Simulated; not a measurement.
The calculation used DFT PBE, scalar-relativistic, plane waves, PAW. Cutoff 420 eV, Γ-centred meshes of about 0.25 Å⁻¹ or finer for metals and 0.3 Å⁻¹ for insulators (2π included), Gaussian smearing. No spin polarisation.

Relaxed forms of Li3GeN2:

Cell 1.

```
Li Ge N
1.0
     4.77155   -1.51790    0.00000
     4.77155    1.51790    0.00000
    -3.14308    0.00000    4.91451
Li Ge N
3 1 2
Cartesian
  4.7737 0.0000 2.6270
  -2.5025 0.0000 4.7831
  4.7011 0.0000 4.8491
  1.9715 0.0000 2.3599
  0.7925 0.0000 3.8044
  6.3206 0.0000 1.2346
```

Cell 2.

```
Li Ge N
1.0
     4.22360   -3.06455    0.00000
     4.22360    3.06455    0.00000
    -1.04812    0.00000    5.10898
Li Ge N
6 2 4
Direct
  0.46816 0.03279 0.97422
  0.00950 0.00950 0.50053
  0.53352 0.00539 0.42601
  0.55742 0.55742 0.10700
  0.00539 0.53352 0.42601
  0.03279 0.46816 0.97422
  0.97777 0.97777 0.00930
  0.52428 0.52428 0.61960
  0.80410 0.80410 0.17263
  0.21016 0.70129 0.77925
  0.70129 0.21016 0.77925
  0.17647 0.17647 0.23219
```

Question: Order them by Kohn–Sham gap, widest first, and say which is lowest in energy.

Answer: Gaps on the mesh: 1.06 eV for cell 2, none for cell 1. Lowest in energy is cell 2; cell 1 lies 141 meV/atom higher. The lowest form also has the widest gap. Counting N atoms around Ge and Li (those within 1.25 times the shortest such distance or 1.15 times the sum of covalent radii, 1.27 where that leaves under three; a plus sign parts nearer from farther groups; a slash parts the counts of unlike sites): cell 1 (Cm, 11.9 Å³/atom) has Li 3/4, Ge 3; cell 2 (Cm, 11.0 Å³/atom) has Li 1+2/3/3+1/4, Ge 2/4.

Gaps are read on each cell's k mesh and can be smaller between its points; Kohn–Sham gaps at this level usually fall short of measured ones, and a small gap can close altogether. In Cm at 11.9 Å³/atom an odd number of electrons in the primitive cell allows no gap without spin; a larger cell or a magnetic state could open one. With atoms moved at random, cell 2 came back. Cell 1 had no clear such test and can be a saddle point. Some candidate types were left out of the draw beforehand, so a known form may be missing.

Of two of the runs behind this (PBE cell relaxation; inputs of 6 to 12 atoms), the shorter took 5.4 min of wall time and the longer 5.5 min, on one thread of Intel Xeon Platinum 8259CL (Skylake/Cascade Lake). Launch command: `dft run input.yaml --threads 1 --pin off --max-ram 2560MiB --backend cpu --events-out ev --progress --plain --runs-dir out`. The hosts were shared with other jobs. The program was a development build.
